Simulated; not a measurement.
All numbers below come from DFT PBE, scalar-relativistic, plane waves, PAW. Settings: cutoff 420 eV, Γ-centred meshes spaced at most about 0.3 Å⁻¹, and about 0.25 Å⁻¹ or finer for metals (2π included), Gaussian smearing. No spin polarisation.

Energies over the elements count from the elements' standard structures at the same level (N₂ as a molecule), with no fitted energy shifts.

All energies are static (0 K, no zero-point motion). Only the structures computed here compete, so a lower one can exist. These runs have no spin–orbit coupling, which can matter for Hf. The cell is a metal run without spin; a magnetic state may lie lower.

A search for Hf3AlN4 gave 4 distinct relaxed structures. Coordination counts N atoms around Al and Hf (those within 1.25 times the shortest such distance or 1.15 times the sum of covalent radii). Cells relaxed within their symmetry can be saddle points.

Task: Which structure of Hf3AlN4 came out lowest?

Result: The one with Hf and Al ordered on rock salt sites, space group P4/mmm (No. 123), reached from: Hf and Al ordered on rock salt sites. It has a = 3.171 Å, c = 8.874 Å, 11.2 Å³/atom, no gap on the mesh. Around Hf on a site of symmetry 4mm lie 6 N at 2.22–2.25 Å, 4 Al at 3.15 Å and 8 Hf at 3.15–3.17 Å; around Hf on a site of symmetry 4/mmm lie 4 N at 2.24 Å, 2 N at 2.42 Å and 12 Hf at 3.15–3.17 Å; Al has 2 N at 2.02 Å, 4 N at 2.24 Å, 8 Hf at 3.15 Å and 4 Al at 3.17 Å; N on a site of symmetry 4/mmm is surrounded by 2 Hf at 2.22 Å and 4 Al at 2.24 Å; 2 more sites not described. Its energy over the elements is −1.43 eV/atom. Whether it is stable depends on the other phases of the system, which aren't compared here. An observed structure of this formula, if there is one, may be missing.

```
Hf Al N
1.0
     3.17110    0.00000    0.00000
     0.00000    3.17110    0.00000
     0.00000    0.00000    8.87439
Hf Al N
3 1 4
Direct
  0.00000 0.00000 0.75007
  0.00000 0.00000 0.24993
  0.50000 0.50000 0.50000
  0.50000 0.50000 0.00000
  0.00000 0.00000 0.00000
  0.50000 0.50000 0.22739
  0.00000 0.00000 0.50000
  0.50000 0.50000 0.77261
```

Task: How much higher is the P-6m2 structure with 11.2 Å³/atom and coordination Hf 6, Al 6 (reached from: Hf/Al ordered on a cell of HfN)?

Result: 121 meV/atom. It has no gap on its mesh.

Task: How much higher is the Cmmm structure with 11.1 Å³/atom and coordination Hf 6, Al 6 (reached from: Hf and Al ordered on rock salt sites)?

Result: 29 meV/atom. It has no gap on its mesh.

Some structure types and database cells were kept out of the candidates from the start, so a known form may be missing.
